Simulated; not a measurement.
input.yaml

```yaml
crystal:
  lattice:
    - [4.889083146, 0.0, 0.0]
    - [-2.444541573, 4.2340702056, 0.0]
    - [0.0, 0.0, 7.9841788144]
  atoms:
    - { symbol: K, position: [0.3333333333, 0.6666666667, 0.25] }
    - { symbol: K, position: [0.6666666667, 0.3333333333, 0.75] }
hamiltonian:
  xc: r2scan
  pseudopotentials:
    kind: paw
    paw:
      K: "pseudopotentials/K.paw"
basis:
  ecutwfc: 500
  fft_grid_basis: typed
kpoints:
  mp_grid: { grid: [9, 9, 5], shift: [0, 0, 0] }
magnetization:
  spin_polarized: false
scf:
  occupations: { method: fermi_dirac, width: 0.1 }
  lower_state_search: "off"
output:
  stress: true
```

Output

```
Engine: dft, x86_64-unknown-linux-gnu
Pseudopotentials: kind: paw
Pseudopotential: K, paw, valence charge 9, recommended cutoff 500 eV (meta_gga) 
Functional definition: r2SCAN
  parameter k0 = 0.174
  parameter k1 = 0.065
  parameter a1 = 4.9479
  exchange = r2scan_x(k0 = k0, k1 = k1, a1 = a1)
  correlation = r2scan_c
Crystal: 2 atoms, lattice volume = 165.278 Å³
Basis set: ecut = 500 eV, 4223 PW (Γ), exchange–correlation on 144×144×240 points (64 copies of the dense FFT grid, shifted against one another)
Bands: 13, of which v1, the nominal top of the filled ones, is band 9 counted from 1 (8 counted from 0)
Symmetry: 24 space group operations
Space group: P63/mmc (ITA 194), of the structure as read, at distance tolerance 5.5e-5 Å
k-points: 36 of 405
Non-local potential: K, projectors of the file, l = 0: 3, l = 1: 2, l = 2: 2
PAW form: soft (Blöchl's): semilocal exchange-correlation on the pseudo side does not see the compensation charge
PAW frozen core: K, regenerated for the run's functional (the file was generated under x = pbe(κ = 0.804, μ = 0.2195149727645171), c = pbe(β = 0.06672455060314922))
PAW one-centre angular grid: K, 302 points (default); XC on 160 Gauss nodes
Initial density: superposition of atomic densities (neutral atoms: chi_scale 0, normalization atom), corrected by the library's trained network
Initial wavefunctions: pseudopotential atomic-orbital guess
Functional: x = r2scan, c = r2scan; τ floored in thin density (d = 2e-4 eV/Å³)
SCF iter   1: F=-3084.973008 eV  HF=-3084.973994 eV  |F-HF|=9.86e-4  |Δ(HF+E_count)|=         —  Δρ=2.17e-3  dr2=4.17e-3  dr2_τ=2.54e-4  ethr=1.77e-3  ⟨swp⟩=6.3  Hψ=3150  notcnv=0
SCF iter   2: F=-3084.974137 eV  HF=-3084.973117 eV  |F-HF|=1.02e-3  |Δ(HF+E_count)|=   8.77e-4  Δρ=1.15e-3  dr2=1.67e-3  dr2_τ=3.07e-5  ethr=2.32e-5  ⟨swp⟩=2.8  Hψ=1288  notcnv=0
SCF iter   3: F=-3084.974425 eV  HF=-3084.974438 eV  |F-HF|=1.24e-5  |Δ(HF+E_count)|=   1.32e-3  Δρ=2.44e-4  dr2=3.26e-4  dr2_τ=1.96e-6  ethr=9.28e-6  ⟨swp⟩=2.7  Hψ=983  notcnv=0
SCF iter   4: F=-3084.974456 eV  HF=-3084.974476 eV  |F-HF|=2.03e-5  |Δ(HF+E_count)|=   3.87e-5  Δρ=7.52e-5  dr2=1.21e-5  dr2_τ=2.69e-7  ethr=1.81e-6  ⟨swp⟩=3.0  Hψ=902  notcnv=0
SCF iter   5: F=-3084.974502 eV  HF=-3084.974501 eV  |F-HF|=6.66e-7  |Δ(HF+E_count)|=   2.48e-5  Δρ=2.14e-5  dr2=1.32e-6  dr2_τ=9.52e-8  ethr=6.72e-8  ⟨swp⟩=2.0  Hψ=757  notcnv=0
SCF iter   6: F=-3084.974502 eV  HF=-3084.974503 eV  |F-HF|=7.57e-7  |Δ(HF+E_count)|=   1.67e-6  Δρ=8.52e-6  dr2=2.77e-7  dr2_τ=6.40e-9  ethr=7.35e-9  ⟨swp⟩=2.8  Hψ=785  notcnv=0
SCF iter   7: F=-3084.974502 eV  HF=-3084.974502 eV  |F-HF|=2.88e-8  |Δ(HF+E_count)|=   6.44e-7  Δρ=2.93e-6  dr2=3.96e-8  dr2_τ=4.37e-10  ethr=5.56e-10  ⟨swp⟩=4.4  Hψ=1581  notcnv=0
SCF 1 converged in 7 iterations: F = -3084.974502 eV  dr2 = 3.96e-8
SCF converged after 7 iterations
Free energy (F): -3084.974502 eV
Harris-Foulkes:  -3084.974502 eV  (|F-HF|=2.88e-8)
Internal energy: -3084.926960 eV  (E = F + TS)
E sigma→0 (E₀):  -3084.950731 eV
Entropy (-TS):   -0.047542 eV (-23.771 meV/atom)
Fermi energy:    1.371902 eV
--- Per-component energies (eV) ---
  E_band       = -307.940025
  E_kinetic    = 504.004327
  E_local      = -1559.503546  (includes V_loc(G=0)·N_el)
  E_nonlocal   = 25.434385
  E_hartree    = 558.887179
  E_xc         = -264.218160
  E_vxc        = -367.784324  (∫ρ·V_xc dr)
  E_paw        = -1575.750967  (= ΣΔE_a)
  E_vpaw       = -50.285621  (= ΣTr[D̂ρ^β])
  E_aug_tail   = -0.000004  (compensation charges beyond the density's cutoff)
  E_vtau       = 22.424092  (kinetic-family band-sum trace: ∫τ·v_τ [+ j·A + Jᵃ·Aᵃ] dr)
  E_ewald      = -773.387804
  E_core_change = -0.392370  (= ΣΔE_core)
  E_smearing   = -0.047542  (= −TS)
  E_closure    = 0.000000  (closes the sum)
  Σ components = -3084.974502   (vs F -3084.974502, Δ=0.00e0)
--- Stress (GPa, compression-positive) ---
       -0.230206      -0.000000       0.000000
       -0.000000      -0.230206       0.000000
        0.000000       0.000000      -0.175873
  P = ⅓ Tr σ = -0.2121 GPa (-2.121 kbar)
```

Command:

```sh
dft run input.yaml --threads 1 --pin off --max-ram 3584MiB --backend cpu --events-out ev --progress --plain --runs-dir out
```

On 1 thread of Intel(R) Xeon(R) Platinum 8259CL CPU @ 2.50GHz (Skylake/Cascade Lake) (shared host) this took about 14 s of wall time and 13 s of CPU time.
